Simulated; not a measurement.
## Relaxing silicon (A15)

The calculation used DFT, RPBE, plane waves (420 eV) with PAW, scalar-relativistic. (PAW data from PBE, frozen cores regenerated.)

k-point mesh 5×5×5, Fermi-Dirac smearing 0.1 eV, no spin polarisation. Cell and atoms relax.

Starting structure:

```yaml
crystal:
  lattice:
    - [4.9341184017, 0.0, 0.0]
    - [0.0, 4.9341184017, 0.0]
    - [0.0, 0.0, 4.9341184017]
  atoms:
    - { symbol: Si, position: [0.0, 0.0, 0.0] }
    - { symbol: Si, position: [0.5, 0.5, 0.5] }
    - { symbol: Si, position: [0.25, 0.0, 0.5] }
    - { symbol: Si, position: [0.75, 0.0, 0.5] }
    - { symbol: Si, position: [0.5, 0.25, 0.0] }
    - { symbol: Si, position: [0.5, 0.75, 0.0] }
    - { symbol: Si, position: [0.0, 0.5, 0.25] }
    - { symbol: Si, position: [0.0, 0.5, 0.75] }
hamiltonian:
  xc: rpbe
  pseudopotentials:
    kind: paw
    paw:
      Si: "pseudopotentials/Si.paw"
basis:
  ecutwfc: 420
  fft_grid_basis: typed
kpoints:
  mp_grid: { grid: [5, 5, 5], shift: [0, 0, 0] }
magnetization:
  spin_polarized: false
scf:
  occupations: { method: fermi_dirac, width: 0.1 }
relax:
  max_steps: 60
  f_tol: 0.01
  cell: {}
```

Task: The pressure at the start is 0.1 GPa. By how much does the volume change?

Result: From 15.02 to 15.03 Å³ per atom, 0.1 %. The final cell has a = 4.935 Å.

Task: How much energy does the relaxation gain?

Result: 0.0 meV per atom.

The RPBE relaxation behind this (8 atoms in its input) took 1.6 s (wall time) on 4 threads of Arm Neoverse V1, with a peak memory of 0.41 GiB. Command: `dft run input.yaml --threads 4 --pin off --max-ram 8192MiB --backend cpu --events-out ev --progress --plain --runs-dir out`. The host was shared, and the program was a development build.
